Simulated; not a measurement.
## Guessed and relaxed cells of Sn2Ge3

The guess for Sn2Ge3 was made by a generator: species swapped into a database cell of Dy2O3 (P-3m1, No. 164), with Sn on the Dy sites and Ge on the O sites. Its size is a rough estimate.

POSCAR.start

```
Sn Ge
1.0
     4.13620    0.00000    0.00000
    -2.06810    3.58206    0.00000
     0.00000    0.00000    6.57462
Sn Ge
2 3
Direct
  0.66667 0.33333 0.75059
  0.33333 0.66667 0.24941
  0.66667 0.33333 0.35389
  0.33333 0.66667 0.64611
  0.00000 0.00000 0.00000
```

Method: DFT PBE, scalar-relativistic, plane waves, PAW. Cutoff 420 eV, Gaussian smearing, Γ-centred meshes. Cell and atoms relax first on a coarse mesh, the cell is then made exact in the group found at 0.06 to 0.08 Å, and last on a converged mesh; the steps can't lower the symmetry of their start. No spin polarisation.

POSCAR.end

```
Sn Ge
1.0
     4.03415    0.00000    0.00000
    -2.01707    3.49367    0.00000
     0.00000    0.00000    8.66324
Sn Ge
2 3
Direct
  0.66667 0.33333 0.81095
  0.33333 0.66667 0.18905
  0.66667 0.33333 0.42895
  0.33333 0.66667 0.57105
  0.00000 0.00000 0.00000
```

The symmetry stays P-3m1 (No. 164). The volume per atom grows by 25.3 %, from 19.5 to 24.4 Å³. The shortest distance goes from 2.48 Å (Sn–Ge) to 2.63 Å (Ge–Ge). The ratio c/a of the conventional cell changes by a factor of 1.35.

```
Volume per atom                            : 24.42 Å³
Density                                    : 6.19 g/cm³
Energy over the elements                   : +0.18 eV/atom
Gap on the 12×12×4 mesh of the 5-atom cell : 0 eV (a metal)
```

The zero of energy is the elements' standard structures at the same level; no fitted shifts are applied. The references include grey tin. The separate elements lie lower, so it is unstable against them.

The last run used Gaussian smearing of 0.10 eV. A structure relaxed within its symmetry needn't be a true minimum. Another cell of the same search, in R-3m, lies 20 meV/atom lower, so this cell isn't the stable form at this level.

Cost: 3 of the runs behind this (PBE cell relaxation; inputs of 5 atoms) took 32 s to 3.1 min of wall time each, on one thread of Intel Xeon 6975P-C (Granite Rapids). Launch command: `dft run input.yaml --threads 1 --pin off --max-ram 2560MiB --backend cpu --events-out ev --progress --plain --runs-dir out`. The hosts were shared, so the times are rough. The program was a development build.
